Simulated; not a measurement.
**Structure search: one Nd₂YSe candidate**

Level of theory: DFT PBE, scalar-relativistic, plane waves, PAW, and for the lanthanide a 4f-in-core norm-conserving potential. Cutoff 660 eV, Gaussian smearing, Γ-centred meshes. Cell and atoms relax first on a coarse mesh and then on a finer one. In between, the cell is made exact in the group found at 0.06 Å. In metals the finer mesh still leaves noise of several meV/atom or more. The steps can't lower the symmetry of their start. No spin polarisation.

The cell of Nd₂YSe is invented: random cell by space group and Wyckoff sites (P4/mmm, No. 123). Its size is a rough estimate.

```cif
data_structure
_symmetry_space_group_name_H-M 'P 1'
_symmetry_Int_Tables_number 1
_cell_length_a 4.9968
_cell_length_b 4.9968
_cell_length_c 5.1886
_cell_angle_alpha 90.000
_cell_angle_beta 90.000
_cell_angle_gamma 90.000
_cell_volume 129.55
loop_
_atom_site_label
_atom_site_type_symbol
_atom_site_fract_x
_atom_site_fract_y
_atom_site_fract_z
_atom_site_occupancy
Nd1 Nd 0.00000 0.50000 0.50000 1
Nd2 Nd 0.50000 0.00000 0.50000 1
Y1 Y 0.00000 0.00000 0.00000 1
Se1 Se 0.50000 0.50000 0.50000 1
```

Energies over the elements count from the elements' standard structures at the same level, with no fitted energy shifts.

Q: What does it relax into?

A: The symmetry stays P4/mmm (No. 123). The volume per atom grows by 3.5 %, from 32.4 to 33.5 Å³. The shortest distance goes from 2.50 Å (Nd–Se) to 2.94 Å (Nd–Se). The ratio c/a of the conventional cell changes by a factor of 0.64. The energy falls by about 0.87 eV/atom (the start's value is from the coarse mesh). Conventional cell: a = 5.880 Å, c = 3.878 Å. Around Nd lie 2 Se at 2.94 Å, 4 Y at 3.52 Å, 2 Nd at 3.88 Å and 4 Nd at 4.16 Å; Y has 8 Nd at 3.52 Å and 2 Y at 3.88 Å; Se has 4 Nd at 2.94 Å.

```yaml
crystal:
  lattice:
    - [5.88026, 0.00000, 0.00000]
    - [0.00000, 5.88026, 0.00000]
    - [0.00000, 0.00000, 3.87797]
  atoms:
    - { symbol: Nd, position: [0.00000, 0.50000, 0.50000] }
    - { symbol: Nd, position: [0.50000, 0.00000, 0.50000] }
    - { symbol: Y, position: [0.00000, 0.00000, 0.00000] }
    - { symbol: Se, position: [0.50000, 0.50000, 0.50000] }
```

Q: How does it come out in energy, and is it a metal?

A: The formation energy is −0.42 eV/atom and the gap on the 8×8×12 mesh of the 4-atom cell is 0 eV (a metal).

The last run used Gaussian smearing of 0.10 eV. An odd number of valence electrons (the lanthanide is held trivalent, its 4f shell in the core) allows no gap without spin; another valence of the lanthanide, a larger cell or a magnetic state could open one. The cell is a metal run without spin; a magnetic state may lie lower. The reference form of Se is held partly by dispersion forces, which this level lacks. A structure relaxed within its symmetry needn't be a true minimum. In all, the 3 runs took 9.5 min on 1 thread of Intel(R) Xeon(R) Processor @ 2.50GHz (Skylake/Cascade Lake), on a shared host. Another cell of Nd2YSe relaxed alike, in P-3m1, lies 0.34 eV/atom lower, so this cell isn't the stable form at this level.

The lanthanide is trivalent by construction, without f bands, f moments or other valences. The reference runs of the other elements, and any phases without the lanthanide, used 420 eV, which shifts energies against them by under 10 meV/atom. The lanthanide's reference is the lowest of its hcp, dhcp and fcc cells.
